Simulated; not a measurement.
GaF:

```
Ga F
1.0
     0.00000    2.57696    2.57696
     2.57696    0.00000    2.57696
     2.57696    2.57696    0.00000
Ga F
1 1
Cartesian
  1.2885 1.2885 1.2885
  0.0000 0.0000 0.0000
```

The cell was built by a generator and needn't be a form met in nature.

```yaml
Program: an electronic-structure code
Task: relaxation of cell and atoms
Functional: PBEsol
Dispersion: D4
Potentials_or_basis: built-in PAW
Cutoff: "420 eV (not typed: the program's choice for these potentials)"
k_mesh: 9 × 9 × 9
Occupations: fermi-dirac, width 0.05 eV
Spin: no spin polarisation
```

At the start: volume 17.11 Å³/atom.

Where does the relaxation end?

It ends after 10 steps and the volume is 21.42 Å³/atom (+25.2 %); space group F-43m (No. 216, to 0.05 Å).

The path:
```
step  energy change (eV)  largest force (eV/Å)  volume (Å³)
   1              0.0000                0.0000        34.23
   2             -0.1396                0.0000        37.86
   3             -0.2042                0.0000        40.86
   4             -0.2094                0.0000        42.29
   5             -0.2118                0.0000        41.87
   6             -0.2690                0.0000        41.87
   7             -0.2731                0.0000        42.62
   8             -0.2730                0.0000        42.80
   9             -0.2728                0.0000        42.85
  10             -0.2749                0.0000        42.85
```

Final structure:
```
Ga F
1.0
     0.00000    2.77738    2.77738
     2.77738    0.00000    2.77738
     2.77738    2.77738    0.00000
Ga F
1 1
Cartesian
  1.3887 1.3887 1.3887
  0.0000 0.0000 0.0000
```

Caveat: the volume moved by over 15 %; the plane-wave basis is chosen anew once the cell has moved, so the energies of steps on either side of that aren't comparable; the pressure holds a Pulay correction of +0.3 GPa for the finite cutoff; the PAW data sets come from PBE, with cores solved anew for the run's functional, which leaves a small shift of forces and pressure.

Cost: a run of the PBEsol+D4 cell relaxation behind this (2 atoms in its input) took 15 s (wall time) on 2 threads of Arm Neoverse V2, with a peak memory of 0.32 GiB. Command: `dft run input.yaml --threads 2 --pin off --max-ram 5632MiB --backend cpu --events-out ev --progress --plain --runs-dir out`. The host was shared, and the program was a development build.
